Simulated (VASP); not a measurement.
# I: molecular dynamics with a monitored distance, by stops when the distance exceeds

I, Cmce (no. 64), 8 atoms in the cell. PBE, molecular dynamics; PAW potentials I (PBE set).

| Stops when the distance exceeds (Å) | Largest distance met (Å) | Steps run | Mean temperature (K) | Time (s) |
|---|---|---|---|---|
| 2.839 | 2.844 | 13 | 816 | 30 |
| 4.285 | 3.041 | 80 | 856 | 185 |

Limits: row 1: the start isn't an energy minimum, so the mean potential energy lies below its value there; row 1: 52 fs of 8 atoms are too short for converged averages; the distance is that to the nearest periodic copy, which so small a cell caps; the cell is only 4.8 Å across, so each atom moves in step with near copies of itself; row 2: 320 fs of 8 atoms are too short for converged averages.

## Input of the first row

INCAR:
```
SYSTEM = I
GGA = PE
PREC = Normal
ENCUT = 200
EDIFF = 1E-5
NELMIN = 4
NELM = 60
ALGO = Normal
LREAL = Auto
LASPH = .True.
ISMEAR = 0
SIGMA = 0.05
ISYM = 0
LWAVE = .False.
LCHARG = .False.
IBRION = 0
NSW = 80
POTIM = 4.0
TEBEG = 1000
TEEND = 1000
ISIF = 2
MDALGO = 1
ANDERSEN_PROB = 0.05
RANDOM_SEED = 661226 0 0
VALUE_MAX = 2.839
VALUE_MIN = 1.339
KPAR = 2
```

KPOINTS:
```
k-points
0
Monkhorst-Pack
  2 2 1
```

ICONST:
```
R 1 3 7
```

POSCAR:
```
I
1.0
    7.2700700000      0.0000000000      0.0000000000
    0.0000000000      4.7900400000      0.0000000000
    0.0000000000      0.0000000000      9.7934400000
I
8
Direct
    0.5000000000      0.8507000000      0.3844000000
    0.5000000000      0.3507000000      0.1156000000
    0.5000000000      0.1493000000      0.6156000000
    0.5000000000      0.6493000000      0.8844000000
    0.0000000000      0.3507000000      0.3844000000
    0.0000000000      0.8507000000      0.1156000000
    0.0000000000      0.6493000000      0.6156000000
    0.0000000000      0.1493000000      0.8844000000
```

Commands:
```
cat potpaw_PBE.64/I/POTCAR > POTCAR
mpirun -np 2 vasp_std > vasp.out
```

Changes of the last row against the first:
```
- VALUE_MAX = 2.839
+ VALUE_MAX = 4.285
```

VASP 6.6.1 took 30 s on 2 cores (Intel Xeon Platinum 8488C (Sapphire Rapids)), a shared host.
